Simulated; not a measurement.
The cell is a computed one, relaxed with DFT PBE, scalar-relativistic, plane waves, PAW, from a structure search; it needn't be the ground state.

Space group I4/m (No. 87). a = 7.254 Å, b = 7.254 Å, c = 3.210 Å, α = 90.00°, β = 90.00°, γ = 90.00°
```
atom  site  symmetry       x       y       z
  Ti    8h       m.. 0.0906  0.7195  0.5000
  Mo    2a     4/m.. 0.0000  0.0000  0.0000
```

Kinematic powder pattern with Cu Kα radiation (1.5418 Å), neutral-atom form factors and the Lorentz–polarisation factor, no thermal motion; peaks from 8° to 90° over 1 % of the strongest.

Question: What powder pattern does it give?

Answer: The strongest line lies at 39.49°.

```tsv
2θ (°)	d (Å)	I (%)
17.29	5.130	22
24.54	3.627	5.0
30.45	2.936	3.1
39.27	2.294	46
39.49	2.282	100
47.05	1.931	2.5
50.31	1.814	3.1
53.60	1.710	1.7
53.77	1.705	5.2
56.75	1.622	15
57.41	1.605	7.4
59.95	1.543	1.4
60.43	1.532	1.5
71.34	1.322	26
71.77	1.315	14
76.58	1.244	1.4
76.72	1.242	1.8
79.79	1.202	1.6
84.46	1.147	4.1
85.01	1.141	9.3
87.19	1.118	3.1
```

One of the runs behind this, the PBE cell relaxation (5 atoms in its input), took 50 s (wall time) on one thread of Intel Xeon 6975P-C (Granite Rapids), with a peak memory of 0.68 GiB. The host was shared, and the program was a development build.
